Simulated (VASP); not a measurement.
# NaCl: molecular dynamics at constant energy

NaCl, Pm-3m (no. 221), 8 atoms in the cell. PBE, molecular dynamics; PAW potentials Cl, Na (PBE set).

Ensemble: NVE; Starting temperature (K): 1000.

## Input

INCAR:
```
  GGA = PE
  PREC = Normal
  ENCUT = 260
  EDIFF = 1E-6
  NELMIN = 4
  NELM = 60
  ALGO = Normal
  LREAL = Auto
  LASPH = True
  ISMEAR = 0
  SIGMA = 0.05
  ISYM = 0
  LWAVE = False
  LCHARG = False
  IBRION = 0
  NSW = 60
  POTIM = 2.0
  TEBEG = 1000
  ISIF = 2
  RANDOM_SEED = 683509 0 0
  MDALGO = 1
  ANDERSEN_PROB = 0.0
  KPAR = 2
```

KPOINTS:
```
k-points
0
Gamma
  3 3 1
```

POSCAR:
```
NaCl
1.0
    3.5021900000      0.0000000000      0.0000000000
    0.0000000000      3.5021900000      0.0000000000
    0.0000000000      0.0000000000     14.0087600000
Cl Na
4 4
Direct
    0.5000000000      0.5000000000      0.1250000000
    0.5000000000      0.5000000000      0.3750000000
    0.5000000000      0.5000000000      0.6250000000
    0.5000000000      0.5000000000      0.8750000000
    0.0000000000      0.0000000000      0.0000000000
    0.0000000000      0.0000000000      0.2500000000
    0.0000000000      0.0000000000      0.5000000000
    0.0000000000      0.0000000000      0.7500000000
```

Commands:
```
cat potpaw_PBE.64/Cl/POTCAR potpaw_PBE.64/Na/POTCAR > POTCAR
mpirun -np 2 vasp_std > vasp.out
```

## Result

- Rise of the mean potential energy above the start (meV/atom): 39.0
- Mean temperature (K): 654
- Standard error of the mean temperature (K): 90.9
- Electronic steps per ionic step after the first: 4.1

Course of the run:

| Time (fs) | Temperature (K) | Potential energy less the first (meV/atom) |
|---|---|---|
| 2 | 1000 | 0.0 |
| 12 | 985 | 1.7 |
| 20 | 946 | 6.0 |
| 30 | 844 | 17.5 |
| 38 | 721 | 31.5 |
| 48 | 592 | 46.2 |
| 56 | 563 | 49.3 |
| 66 | 569 | 48.6 |
| 74 | 549 | 50.9 |
| 84 | 497 | 56.7 |
| 92 | 460 | 60.9 |
| 102 | 453 | 61.8 |
| 110 | 497 | 56.7 |
| 120 | 575 | 47.8 |

The mean temperature lies below the starting 1000 K, since the atoms start on their sites and part of their kinetic energy turns into potential energy.

REPORT:
```
MDALGO =   1
         ANDERSEN_PROB =  0.00000000
               SCALING =       0
                 CNEXP =     9.000   14.000
           RANDOM_SEED =            683509                0                0

   original number of atomic DOF:         21
   number of independent constraints:      0
   number of active DOF:                  21

========================================
         MD step No.       1
========================================

  Atomic velocities initialized by STEP_tb

  >Energies
                    E_tot             E_pot             E_kin               EPS                ES
   e_b>   -0.24924482E+02   -0.25829308E+02    0.90482552E+00    0.00000000E+00    0.00000000E+00

  >Temperature
               T_sim     T_inst
   tmprt>   1000.000   1000.000

  >Thermostat, num. of collisions:                0

           RANDOM_SEED =            683509               96                0

[... steps left out ...]

========================================
         MD step No.      60
========================================

  >Energies
                    E_tot             E_pot             E_kin               EPS                ES
   e_b>   -0.24926135E+02   -0.25446820E+02    0.52068524E+00    0.00000000E+00    0.00000000E+00

  >Temperature
               T_sim     T_inst
   tmprt>   1000.000    575.454

  >Thermostat, num. of collisions:                0

           RANDOM_SEED =            683509             2928                0
```

OSZICAR:
```
N       E                     dE             d eps       ncg     rms          rms(c)
DAV:   1     0.163384392608E+03    0.16338E+03   -0.83016E+03   218   0.688E+02
DAV:   2    -0.789572369773E+01   -0.17128E+03   -0.16473E+03   307   0.189E+02
DAV:   3    -0.263231542756E+02   -0.18427E+02   -0.18314E+02   260   0.703E+01
DAV:   4    -0.268601801144E+02   -0.53703E+00   -0.53611E+00   245   0.148E+01
DAV:   5    -0.268826016287E+02   -0.22422E-01   -0.22420E-01   287   0.286E+00    0.555E+00
DAV:   6    -0.259668781160E+02    0.91572E+00   -0.17299E+00   230   0.582E+00    0.439E+00
DAV:   7    -0.258350436333E+02    0.13183E+00   -0.43453E-01   293   0.291E+00    0.267E+00
DAV:   8    -0.258288599657E+02    0.61837E-02   -0.28565E-02   210   0.131E+00    0.378E-01
DAV:   9    -0.258289596811E+02   -0.99715E-04   -0.82850E-04   276   0.148E-01    0.128E-01
DAV:  10    -0.258293067421E+02   -0.34706E-03   -0.13122E-03   220   0.255E-01    0.207E-02
DAV:  11    -0.258293075607E+02   -0.81865E-06   -0.78121E-06   263   0.178E-02
      1 T=  1000. E= -.24924482E+02 F= -.25829308E+02 E0= -.25829308E+02  EK= 0.90483E+00 SP= 0.00E+00 SK= 0.00E+00
[... left out ...]
     58 T=   548. E= -.24925987E+02 F= -.25421541E+02 E0= -.25421541E+02  EK= 0.49555E+00 SP= 0.00E+00 SK= 0.00E+00
     59 T=   563. E= -.24926066E+02 F= -.25435310E+02 E0= -.25435310E+02  EK= 0.50924E+00 SP= 0.00E+00 SK= 0.00E+00
[... last step whole ...]
       N       E                     dE             d eps       ncg     rms          rms(c)
DAV:   1    -0.254468082948E+02   -0.11498E-01   -0.18408E-04   420   0.161E+00    0.895E-03
DAV:   2    -0.254468202483E+02   -0.11954E-04   -0.13286E-04   245   0.557E-02    0.949E-03
DAV:   3    -0.254468203116E+02   -0.63324E-07   -0.27185E-06   207   0.116E-02    0.516E-03
DAV:   4    -0.254468201500E+02    0.16165E-06   -0.33213E-07   165   0.418E-03
     60 T=   575. E= -.24926135E+02 F= -.25446820E+02 E0= -.25446820E+02  EK= 0.52069E+00 SP= 0.00E+00 SK= 0.00E+00
```

Limits: 120 fs of 8 atoms are too short for converged averages; the cell is only 3.5 Å across, so each atom moves in step with near copies of itself.

VASP 6.6.1 took 140 s on 2 cores (AMD EPYC 7571), a shared host.
